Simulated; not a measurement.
Trial structure of Sc3Al2N5, not yet relaxed:

```yaml
crystal:
  lattice:
    - [-1.69617, 1.69617, 11.99373]
    - [1.69617, -1.69617, 11.99373]
    - [1.69617, 1.69617, -11.99373]
  atoms:
    - { symbol: Sc, position: [0.20000, 0.20000, 0.00000] }
    - { symbol: Sc, position: [0.80000, 0.80000, 0.00000] }
    - { symbol: Sc, position: [0.00000, 0.00000, 0.00000] }
    - { symbol: Al, position: [0.60000, 0.60000, 0.00000] }
    - { symbol: Al, position: [0.40000, 0.40000, 0.00000] }
    - { symbol: N, position: [0.70000, 0.70000, 0.00000] }
    - { symbol: N, position: [0.30000, 0.30000, 0.00000] }
    - { symbol: N, position: [0.90000, 0.90000, 0.00000] }
    - { symbol: N, position: [0.50000, 0.50000, 0.00000] }
    - { symbol: N, position: [0.10000, 0.10000, 0.00000] }
```

Level of theory: DFT PBE, scalar-relativistic, plane waves, PAW. Settings: cutoff 420 eV, Γ-centred mesh 8×8×8 on the computed 10-atom cell, Gaussian smearing of 0.10 eV; no spin polarisation.

Formation energies are uncorrected and refer to the elements' standard structures at the same level (N₂ as a molecule).

**Question.** What does a single point on this coarse mesh give?

**Answer.** The pressure is -32.3 GPa (the mean over three directions, positive in compression), the largest force is 0.45 eV/Å, and the energy is −1.03 eV/atom against the elements. The shortest distance is 2.40 Å.

**Question.** How much does it gain on relaxing, and where does it end?

**Answer.** Relaxing gains about 0.44 eV/atom in 13 ionic steps and ends at −1.472 eV/atom on the finer mesh. The symmetry stays I4/mmm (No. 139). The volume per atom shrinks by 24.3 %, from 13.8 to 10.4 Å³. The shortest distance goes from 2.40 Å (Al–N and Sc–N) to 2.10 Å (Al–N). Conventional cell: a = 3.100 Å, c = 21.747 Å. Sc on a site of symmetry 4mm is surrounded by 5 N at 2.13–2.19 Å, 1 N at 2.34 Å, 4 Al at 3.06 Å and 8 Sc at 3.10–3.18 Å; around Al lie 6 N at 2.10–2.19 Å and 8 Sc at 3.06–3.07 Å; N on a site of symmetry 4mm has 1 Al at 2.10 Å, 4 Sc at 2.19 Å and 1 Sc at 2.34 Å; 3 more sites not described.

The last run used a 16×16×16 mesh for its 10-atom cell and Gaussian smearing of 0.02 eV. The relaxation can't lower the symmetry of the start. A structure relaxed within its symmetry needn't be a true minimum.

Wall-clock times with 10 atoms in the input, where recorded: PBE single point, 4.8 s; PBE cell relaxation (2 runs), 33 s to 2.9 min each. They ran on 4 threads of AMD EPYC 7R43 (Zen 3). Launch command: `dft run input.yaml --threads 4 --pin off --max-ram 8192MiB --backend cpu --events-out ev --progress --plain --runs-dir out`. Each time covers all that its run computed. The hosts were shared, and the program was a development build.
